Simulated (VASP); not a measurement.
Input of a VASP 6.6.1 run:

File INCAR:

```
  ALGO = Fast
  EDIFF = 1E-6
  ENCUT = 700
  GGA = PS
  ISIF = 2
  ISMEAR = 0
  LASPH = True
  LCHARG = True
  LREAL = False
  LVHAR = True
  LWAVE = False
  NELM = 80
  PREC = Accurate
  SIGMA = 0.02
```

The input KPOINTS:

```
k-points
0
Gamma
  8 8 4
```

The input POSCAR:

```
AlP                                     
1.0
    3.8620412511      0.0000000000      0.0000000000
   -1.9310206256      3.3446258293      0.0000000000
    0.0000000000      0.0000000000      6.3386214077
  Al              P             
     2     2
Direct
     0.3333333300000021    0.6666666699999979    0.0010832036365815
     0.6666666699999979    0.3333333300000021    0.5010832036365817
     0.3333333300000021    0.6666666699999979    0.3759167963634208
     0.6666666699999979    0.3333333300000021    0.8759167963634208
```

Potentials or basis: VASP PAW PBE potentials, release 64 (Al, P).

Command:

```bash
$ cat potpaw_PBE.64/Al/POTCAR potpaw_PBE.64/P/POTCAR > POTCAR
$ mpirun -np 1 vasp_std > vasp.out
```

(1) Predict the band gap on the k mesh.

(2) What does it give for the pressure?

## Answers

(1) 1.82 eV, indirect (least direct gap 2.33 eV).

(2) 0.0 GPa.

Caveat: the PAW data sets were made with another functional, which shifts forces and pressure a little.

Run time: the VASP run behind this (4 atoms in its input) needed 26 s on one MPI rank of Intel Xeon 6975P-C (Granite Rapids). The host was shared with other jobs, which can slow a run.
